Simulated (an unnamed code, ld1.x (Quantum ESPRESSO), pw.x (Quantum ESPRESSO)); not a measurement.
## Sr: does the RRKJ potential hold in the solid?

Sr (Z = 38), norm-conserving RRKJ (Kleinman–Bylander form), made with ld1.x (Quantum ESPRESSO) 7.5 (PBE, scalar-relativistic). Core [Kr], reference 4d0 5s1 5p0 (charge +1). Waves: 5p (bound, empty): rc 4.20 bohr; 4d (bound, empty): rc 3.58 bohr; 5s (bound): rc 2.55 bohr. Local part: the s channel. Core correction: none. rho0 = 0.02.

Crystal test: fcc Sr in pw.x 7.5, no spin, 10³ k-points, Fermi–Dirac smearing 0.01 Ry, cutoffs 35/140 Ry. The reference is all-electron LAPW (unnamed code) with the same functional, mesh and smearing; V0 and B0 come from Birch–Murnaghan fits to the pressures at five volumes. Errors are pseudo minus all-electron; Δ is the rms difference of the E(V) curves that follow from these fits, minima aligned, over ±6 % about the mean V0. Mesh and smearing are coarse, so the numbers serve the comparison and aren't converged zero-temperature values; the lattice is a test structure that the element need not adopt.

```json
{"V (Å³/atom)": "52.388", "P all-electron (GPa)": "0.67", "P pseudo (GPa)": "-0.75"}
{"V (Å³/atom)": "53.766", "P all-electron (GPa)": "0.32", "P pseudo (GPa)": "-0.96"}
{"V (Å³/atom)": "55.145", "P all-electron (GPa)": "0.01", "P pseudo (GPa)": "-1.15"}
{"V (Å³/atom)": "56.524", "P all-electron (GPa)": "-0.28", "P pseudo (GPa)": "-1.32"}
{"V (Å³/atom)": "57.902", "P all-electron (GPa)": "-0.53", "P pseudo (GPa)": "-1.48"}
```

All-electron: a0 = 6.043 Å (V0 = 55.17 Å³/atom), B0 = 11.8 GPa.

Pseudopotential: mean pressure error (GPa): -1.17. The pressure does not cross zero within the volumes sampled, so no fit is given. The largest radius (4.20 bohr) exceeds half the bond length (4.04 bohr), so the spheres overlap, which is one possible source of error among others. This is a poor potential for the solid. Atomic configuration tests: 3 of 7 tests not solved or not reliable. The logarithmic derivative shows an extra or strongly shifted pseudo pole above the reference energy (s near 0.50 Ry).

Task: At the middle volume, how do free energy and pressure move when the wave cutoff is lowered (ecutrho kept at four times it)?

Result:

| cutoff (Ry) | shift of F (meV/atom) | shift of P (GPa) |
| --- | --- | --- |
| 16 | +14.6 | -0.02 |
| 21 | +4.5 | -0.01 |
| 28 | +2.5 | +0.00 |

The run at the middle volume (47 k-points, 12 iterations) took about 10 s on one core of a shared host (Neoverse-N1, 32 threads, 62 GiB, load 24).
